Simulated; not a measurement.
Theory: DFT PBE, scalar-relativistic, plane waves, PAW. Settings: cutoff 420 eV, Γ-centred meshes spaced at most about 0.3 Å⁻¹, and about 0.25 Å⁻¹ or finer for metals (2π included), Gaussian smearing. No spin polarisation.

Formation energies are uncorrected and refer to the elements' standard structures at the same level. The references include black phosphorus.

These are static total energies at zero pressure. The comparison covers the computed candidates alone. The reference form of P is held partly by dispersion forces, which this level lacks.

A search for Lu2Si3P gave 5 distinct relaxed structures. Coordination counts Lu or Si atoms around P (for each partner element, those within 1.25 times its shortest distance or 1.15 times the sum of covalent radii, where it is the nearest in units of that sum or under 1.3; a plus sign parts groups by distance over the sum of covalent radii). Cells relaxed within their symmetry can be saddle points.

Task: What is the best candidate for Lu2Si3P?

Result: The one with space group P-6m2 (No. 187), reached from: Ce2Si3Ni type (P-6m2). It has a = 4.117 Å, c = 7.447 Å, 18.2 Å³/atom, no gap on the mesh. Lu has 3 P at 2.99 Å and 9 Si at 2.99–3.05 Å; Si on its first site is surrounded by 3 Si at 2.38 Å and 6 Lu at 3.05 Å; Si on its second site is surrounded by 3 P at 2.38 Å and 6 Lu at 2.99 Å; around P lie 3 Si at 2.38 Å and 6 Lu at 2.99 Å; 1 more site not described. Its energy over the elements is −0.44 eV/atom. Whether it is stable depends on the other phases of the system, which aren't compared here. An observed structure of this formula, if there is one, may be missing.

```cif
data_structure
_symmetry_space_group_name_H-M 'P-6m2'
_symmetry_Int_Tables_number 187
_cell_length_a 4.1172
_cell_length_b 4.1172
_cell_length_c 7.4474
_cell_angle_alpha 90.000
_cell_angle_beta 90.000
_cell_angle_gamma 120.000
_cell_volume 109.33
loop_
_atom_site_label
_atom_site_type_symbol
_atom_site_symmetry_multiplicity
_atom_site_Wyckoff_symbol
_atom_site_fract_x
_atom_site_fract_y
_atom_site_fract_z
_atom_site_occupancy
Lu1 Lu 2 h 0.33333 0.66667 0.24428 1
Si1 Si 1 f 0.66667 0.33333 0.50000 1
Si2 Si 1 a 0.00000 0.00000 0.00000 1
Si3 Si 1 b 0.00000 0.00000 0.50000 1
P1 P 1 e 0.66667 0.33333 0.00000 1
```

Task: How much higher is the I4/mmm structure with 22.9 Å³/atom and coordination P 4+2 (reached from: random cell)?

Result: 0.39 eV/atom. It has no gap on its mesh. It holds Si–Si units of three or more atoms (shortest 2.31 Å).

Task: How much higher is the P-3m1 structure with 19.6 Å³/atom and coordination P 6 (reached from: Sn3Te2Se type (P-3m1))?

Result: 0.30 eV/atom. It has no gap on its mesh.
